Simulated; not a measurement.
Method: DFT PBE, scalar-relativistic, plane waves, PAW. All cells share a 420 eV cutoff and Γ-centred k meshes spaced at most about 0.3 Å⁻¹ (about 0.25 or finer for metals, 2π included). No spin polarisation.

Each guess is relaxed in cell and atoms at zero pressure, on a coarse mesh first where it starts far from rest and then on a converged one. The steps can't lower the symmetry of the start, but it can rise. Energies are static (0 K, no zero-point motion).

Two unrelaxed guesses for Ge₂BiO₂:

A.

```
CELL_PARAMETERS angstrom
3.63492 0.00000 0.00000
0.00000 3.63492 0.00000
0.00000 0.00000 7.36865
ATOMIC_POSITIONS crystal
Ge 0.50000 0.00000 0.18092
Ge 0.00000 0.50000 0.18092
Bi 0.50000 0.50000 0.46749
O 0.50000 0.00000 0.43985
O 0.00000 0.50000 0.43985
```

B.

```
CELL_PARAMETERS angstrom
4.34475 0.00000 0.00000
-2.17238 3.76267 0.00000
0.00000 0.00000 5.31709
ATOMIC_POSITIONS crystal
Ge 0.33333 0.66667 0.72649
Ge 0.66667 0.33333 0.72649
Bi 0.00000 0.00000 0.33688
O 0.33333 0.66667 0.97742
O 0.66667 0.33333 0.97742
```

Problem. Which guess leads to the lower structure, and by how much?

Solution. A ends lower, by 127 meV/atom. A: P4mm at 19.5 Å³/atom → P4mm at 18.8 Å³/atom; B: P6mm at 17.4 Å³/atom → P6mm at 16.6 Å³/atom. Counting O atoms around Bi and Ge (those within 1.25 times the shortest such distance or 1.15 times the sum of covalent radii, 1.27 where that leaves under three; the shortest distance is added where it exceeds 1.18 times the sum of covalent radii), the end of A has Ge 1, Bi 4 and the end of B has Ge 1, Bi 6 from 2.6 Å. The end of B holds Ge–Ge nets (shortest 2.61 Å); in the end of A the shortest Ge–Ge distance is 2.89 Å, near bonding range too. End of A. Conventional cell: a = 4.089 Å, c = 5.628 Å. Ge is surrounded by 1 O at 1.89 Å; around Bi lie 4 O at 2.27 Å; O has 1 Ge at 1.89 Å and 2 Bi at 2.27 Å. End of B. Conventional cell: a = 4.512 Å, c = 4.718 Å. Ge has 1 O at 1.86 Å and 3 Ge at 2.61 Å; Bi has 6 O at 2.62 Å; O has 1 Ge at 1.86 Å, 3 O at 2.61 Å and 3 Bi at 2.62 Å.

Ends held by symmetry can be saddle points. Neither end is the lowest form computed: that has space group I4/mmm (No. 139) and lies 49 meV/atom below the better end. Weakly bound directions are ill-defined at this level, which has no dispersion term (P4mm, P6mm), and this can change margins and order among such cells. Spin–orbit coupling, which can matter for Bi, is left out. In P4mm, P6mm an odd number of electrons in the primitive cell allows no gap without spin; a larger cell or a magnetic state could open one. Some structure types and database cells were kept out of the candidates from the start, so a known form may be missing.
